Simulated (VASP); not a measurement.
RhO2:

```
CELL_PARAMETERS angstrom
0.00000 2.39676 2.39676
2.39676 0.00000 2.39676
2.39676 2.39676 0.00000
ATOMIC_POSITIONS crystal
Rh 0.00000 0.00000 0.00000
O 0.25000 0.25000 0.25000
O 0.75000 0.75000 0.75000
```

The cell comes from a database or a generator and needn't be the stable form of this composition.

```yaml
Program: VASP 6.6.1
Task: relaxation of cell and atoms
Functional: PBE
Potentials_or_basis: VASP PAW PBE potentials, release 54 (Rh, O)
Cutoff: 900 eV
k_mesh: 10 × 10 × 10
Occupations: fermi-dirac, width 0.05 eV
Spin: no spin polarisation
```

At the start: pressure 21.2 GPa; volume 9.18 Å³/atom.

Problem. Where does the relaxation end?

Solution. Over 4 steps the energy falls by 41.2 meV/atom and the volume is 9.85 Å³/atom (+7.3 %); space group Fm-3m (No. 225, to 0.05 Å).

The path:
| step | energy change (eV) | largest force (eV/Å) | pressure (GPa) | volume (Å³) |
| --- | --- | --- | --- | --- |
| 1 | 0.0000 | 0.0000 | 21.16 | 27.54 |
| 2 | 0.0904 | 0.0000 | -19.97 | 32.66 |
| 3 | -0.1237 | 0.0000 | -0.40 | 29.59 |
| 4 | -0.1237 | 0.0000 | -0.06 | 29.55 |

Final structure:
```
CELL_PARAMETERS angstrom
0.00000 2.45381 2.45381
2.45381 0.00000 2.45381
2.45381 2.45381 0.00000
ATOMIC_POSITIONS crystal
Rh 0.00000 0.00000 0.00000
O 0.25000 0.25000 0.25000
O 0.75000 0.75000 0.75000
```

Caveat: an odd number of electrons without spin polarisation forces a metal; a magnetic or distorted state may lie lower.

Timing: the PBE cell relaxation behind this (3 atoms in its input) took 92 s of wall time on one MPI rank of AMD EPYC 9R45 (Zen 5). The command was `mpirun -np 1 vasp_std > vasp.out`. The host was shared with other jobs, which can slow a run.
